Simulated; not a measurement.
# Relaxing hafnium (omega (AlB2-type))

Level of theory: DFT, revPBE, plane waves (420 eV) with PAW, scalar-relativistic. (PAW data from PBE, frozen cores regenerated.)

k-point mesh 7×7×10, Fermi-Dirac smearing 0.1 eV, no spin polarisation. Cell and atoms relax.

Starting structure:

```yaml
crystal:
  lattice:
    - [5.01956, 0.00000, 0.00000]
    - [-2.50978, 4.34706, 0.00000]
    - [0.00000, 0.00000, 3.07699]
  atoms:
    - { symbol: Hf, position: [0.00000, 0.00000, 0.00000] }
    - { symbol: Hf, position: [0.33333, 0.66667, 0.50000] }
    - { symbol: Hf, position: [0.66667, 0.33333, 0.50000] }
```

Problem. The pressure at the start is 1.8 GPa. By how much does the volume change?

Solution. From 22.38 to 22.77 Å³ per atom, 1.7 %. The final cell has a = 5.028 Å, c = 3.120 Å (c/a = 0.620).

Problem. How much energy does the relaxation gain?

Solution. 3.5 meV per atom.

Path of the relaxation (the plane waves are chosen anew near the end, which can shift the energy a little):

| step | E − E(final) (meV/atom) | V (Å³/atom) | P (GPa) | max force (eV/Å) |
| --- | --- | --- | --- | --- |
| 0 | 3.54 | 22.380 | 1.84 | 0.000 |
| 1 | 0.13 | 22.791 | -0.11 | 0.000 |
| 2 | 0.11 | 22.768 | 0.00 | 0.000 |
| 3 | 0.00 | 22.768 | 0.00 | 0.000 |

Timing: the revPBE relaxation behind this (3 atoms in its input) took 20 s on 2 threads of AMD EPYC 7R43 (Zen 3). The host was shared, so the time is rough. The program was a development build.
